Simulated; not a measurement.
# NiH3: competing structures

These are results of DFT PBE, scalar-relativistic, plane waves, PAW, not measurements. All cells share a 420 eV cutoff and Γ-centred k meshes spaced at most about 0.3 Å⁻¹ (about 0.25 or finer for metals, 2π included). No spin polarisation.

Formation energies are uncorrected and refer to the elements' standard structures at the same level (H₂ as a molecule).

Temperature and zero-point effects are left out. Larger cells and other orderings weren't all tried, so the list isn't exhaustive. The k mesh leaves some 4 meV/atom of noise in the energy of each metallic cell. No dispersion correction is applied, so the spacing and binding between layers, chains or molecules are poorly described (P-31m, P6_3/mmc, P6/mmm), and this can change margins and order among such cells. A magnetic state wasn't ruled out in cells without spin, among them P-3m1, Pmmn, P-31m, R-3c, Pm-3m at 7.6 Å³/atom and others. With hydrogen, zero-point motion can shift formation energies by some tens of meV/atom.

Invented guesses and database cells were relaxed alike, and ends that match in structure were merged. ΔE counts from the first row. Coordination counts H atoms around Ni (those within 1.25 times the shortest such distance or 1.15 times the sum of covalent radii; a plus sign parts nearer from farther groups). The ends were matched against large subsets of the Crystallography Open Database and the Materials Project, so a missing match doesn't prove that a structure is unreported.

```csv
#,reached from,type and space group,atoms,Å³/atom,coordination,ΔE (meV/atom),gap on mesh (eV),in databases
1,random cell,P-3m1 (No. 164),4,5.4,Ni 8,0,0.00,no match
2,"a relaxed cell, shaken at random and relaxed again",Pmmn (No. 59),8,5.8,Ni 8,18,0.00,no match
3,Ag3O type (P-31m),P-31m (No. 162),8,7.8,Ni 6,40,0.00,no match
4,AlF3 type (R-3c),"AlF3, R-3c (No. 167)",8,6.6,Ni 6,68,0.00,no match
5,ReO3 type (Pm-3m),"ReO3, Pm-3m (No. 221)",4,7.6,Ni 6,84,0.00,no match
6,a Materials Project cell,P6_3/mmc (No. 194),8,12.5,Ni 6,85,0.00,Materials Project
7,random cell,P6/mmm (No. 191),8,9.4,Ni 6,113,0.00,no match
8,Nb3Pd type (Cmmm),Cmmm (No. 65),4,5.6,Ni 4+2,138,0.00,no match
9,Cu3Au (L1_2) type (Pm-3m),"Cu3Au (L1_2), Pm-3m (No. 221)",4,4.7,Ni 12,173,0.00,no match
10,Li3Ag type (Fm-3m),"BiF3 (D0_3), Fm-3m (No. 225)",4,4.9,Ni 8+6,472,0.00,no match
```

The lowest: Space group P-3m1 (No. 164), trigonal, a = 2.709 Å, c = 3.401 Å. Ni has 8 H at 1.70 Å; H on a site of symmetry 3m is surrounded by 3 Ni at 1.70 Å, 3 H at 1.87 Å and 3 H at 2.06 Å; H on a site of symmetry -3m is surrounded by 2 Ni at 1.70 Å and 6 H at 1.87 Å. Its energy over the elements is +0.17 eV/atom. A positive value: parting into the elements would lower its energy. It is an invented cell; the lowest one relaxed from a database has space group P6_3/mmc (No. 194) and lies 85 meV/atom higher.

```
Ni H
1.0
     2.70880    0.00000    0.00000
    -1.35440    2.34589    0.00000
     0.00000    0.00000    3.40113
Ni H
1 3
Cartesian
  0.0000 0.0000 0.0000
  0.0000 1.5639 0.6724
  1.3544 0.7820 2.7287
  0.0000 0.0000 1.7006
```

The second: Space group Pmmn (No. 59), orthorhombic, a = 2.873 Å, b = 4.950 Å, c = 3.256 Å. Around Ni lie 8 H at 1.62–1.71 Å; around H on a site of symmetry mm2 lie 2 Ni at 1.62–1.63 Å, 2 H at 1.98 Å and 4 H at 2.11 Å; around H on a site of symmetry m lie 3 Ni at 1.68–1.71 Å, 3 H at 1.72–1.82 Å, 1 H at 1.98 Å and 2 H at 2.11 Å. Counting H atoms around Ni, the first and the second both have Ni 8. Cells relaxed within their symmetry can be saddle points.

```yaml
crystal:
  lattice:
    - [2.87271, 0.00000, 0.00000]
    - [0.00000, 4.95033, 0.00000]
    - [0.00000, 0.00000, 3.25620]
  atoms:
    - { symbol: Ni, position: [0.00000, 0.50000, 0.52168] }
    - { symbol: Ni, position: [0.50000, 0.00000, 0.47831] }
    - { symbol: H, position: [0.00000, 0.50000, 0.02015] }
    - { symbol: H, position: [0.50000, 0.00000, 0.97985] }
    - { symbol: H, position: [0.50000, 0.67376, 0.62554] }
    - { symbol: H, position: [0.00000, 0.17376, 0.37446] }
    - { symbol: H, position: [0.00000, 0.82624, 0.37446] }
    - { symbol: H, position: [0.50000, 0.32624, 0.62554] }
```

Some types were kept out of the candidates beforehand, so the set may lack a known form.
